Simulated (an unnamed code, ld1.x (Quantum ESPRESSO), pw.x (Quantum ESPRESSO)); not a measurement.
**aluminium (bcc): variants of one PAW potential in the solid**

ld1.x (Quantum ESPRESSO) 7.5 input, shortened:

```
&input
   title='Al', zed=13., rel=1, dft='PBE', iswitch=3,
   config='[Ne] 3s2 3p1 3d-2'
 /
 &inputp
   pseudotype=3, lpaw=.true., tm=.true., lloc=-2, rcloc=1.65,
   nlcc=.true., rcore=1.60,
   which_augfun='PSQ', rmatch_augfun_nc=.true.
 /
6
3S  1  0   2.00   0.00  2.25  2.50  0.0
3S  1  0   0.00   0.15  2.25  2.50  0.0
3P  2  1   1.00   0.00  1.35  1.85  0.0
3P  2  1   0.00   0.75  1.35  1.85  0.0
3D  3  2  -2.00   0.05  1.65  2.05  0.0
3D  3  2  -2.00   1.50  1.65  2.05  0.0
 &test
   configts(1)='3s2 3p1'
 /
```

Crystal test: bcc Al in pw.x 7.5, no spin, 14³ k-points, Fermi–Dirac smearing 0.01 Ry, cutoffs set for each file from its atomic test. The reference is all-electron LAPW (unnamed code) with the same functional, mesh and smearing; V0 and B0 come from Birch–Murnaghan fits to the pressures at five volumes. Errors are pseudo minus all-electron; Δ is the rms difference of the E(V) curves that follow from these fits, minima aligned, over ±6 % about the mean V0. Mesh and smearing are coarse, so the numbers serve the comparison and aren't converged zero-temperature values; the lattice is a test structure that the element need not adopt.

All-electron: a0 = 3.237 Å (V0 = 16.96 Å³/atom), B0 = 68.4 GPa.

Base: Atomic configuration tests: test run stopped at test 2 of 7 (negative rho).

1 further variants are left out: they gave no file fit for a test, a broken result, the same result as the base, or pressures whose basis-set error rivals the error shown.

```csv
change,cutoffs (Ry),pw.x,a0 (Å),a0 error (%),B0 error (%),Δ (meV/atom),mean pressure error (GPa)
base,40/320,converged,3.238,+0.03,+0.5,0.2,+0.07
"all radii but the core radius scaled by about 0.95 (s 2.36, p 1.76, d 1.94 bohr, rcut 2.12/1.28/1.56); local potential all-electron potential smoothed inside 1.56 bohr (lloc = -2)",40/360,converged,3.238,+0.01,+0.6,0.1,+0.03
"all radii but the core radius scaled by about 1.10 (s 2.76, p 2.04, d 2.26 bohr, rcut 2.48/1.48/1.82); local potential all-electron potential smoothed inside 1.82 bohr (lloc = -2)",40/320,converged,3.238,+0.03,+0.4,0.2,+0.06
"all radii but the core radius scaled by about 1.23 (s 3.08, p 2.28, d 2.52 bohr, rcut 2.78/1.66/2.04); local potential all-electron potential smoothed inside 2.04 bohr (lloc = -2)",40/320,converged,3.238,+0.04,+0.4,0.3,+0.08
"all radii but the core radius scaled by about 1.36 (s 3.40, p 2.52, d 2.80 bohr, rcut 3.06/1.84/2.24); local potential all-electron potential smoothed inside 2.24 bohr (lloc = -2)",40/320,failed (cdiaghg: S matrix not positive definite),–,–,–,–,–
```

Cost: 5 of the runs behind this needed 0.82 to 1.6 s of wall time each (median 1.2 s), on one thread of Arm Neoverse V1. The hosts were shared, so the times are rough.
